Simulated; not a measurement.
# Two states of MnF$_{2}$

```
Mn F
1.0
     4.91769    0.00177    0.02357
     0.00177    4.85115    0.09363
     0.01601    0.06360    3.38378
Mn F
2 4
Direct
  0.02071 0.98852 0.01072
  0.50738 0.50506 0.49989
  0.30437 0.32019 0.98116
  0.17583 0.83688 0.49561
  0.71387 0.68433 0.96714
  0.79219 0.20745 0.49069
```

Method: r2SCAN, with U_eff = 2.12 eV on Mn d (all-electron-ortho-atomic projectors); PAW, plane waves to 500 eV, 4×4×5 (shifted by 0.5, 0.5, 0.5 steps) mesh, fermi-dirac occupations (width 0.1 eV), atoms fixed.

State A: Mn1 down, Mn2 up (collinear spin). State B: Mn1 up, Mn2 up (collinear spin).

Question: Which state is lower, and how do they differ?

Answer: State A is lower by 4.4 meV an atom at zero smearing.

| state | free energy (meV/atom) | largest moment in a small sphere (μB) | net moment (μB/cell) | gap on mesh (eV) | pressure (GPa) | largest force (eV/Å) |
| --- | --- | --- | --- | --- | --- | --- |
| A | 0.0 | 4.16 | 0.00 | 4.06 | 0.2 | 1.89 |
| B | 4.4 | 4.17 | 10.00 | 3.19 | 0.6 | 1.89 |

Origin: a strained cell with displaced atoms, so it need not be a known compound. Caveats: an odd or shifted mesh can miss the band edges, so this level's true gap may be smaller; atoms or cell far from equilibrium.

Timing: two timed runs behind this (inputs of 6 atoms) took 2.7 min of wall time each, on one thread (processor not recorded). The program was a development build.
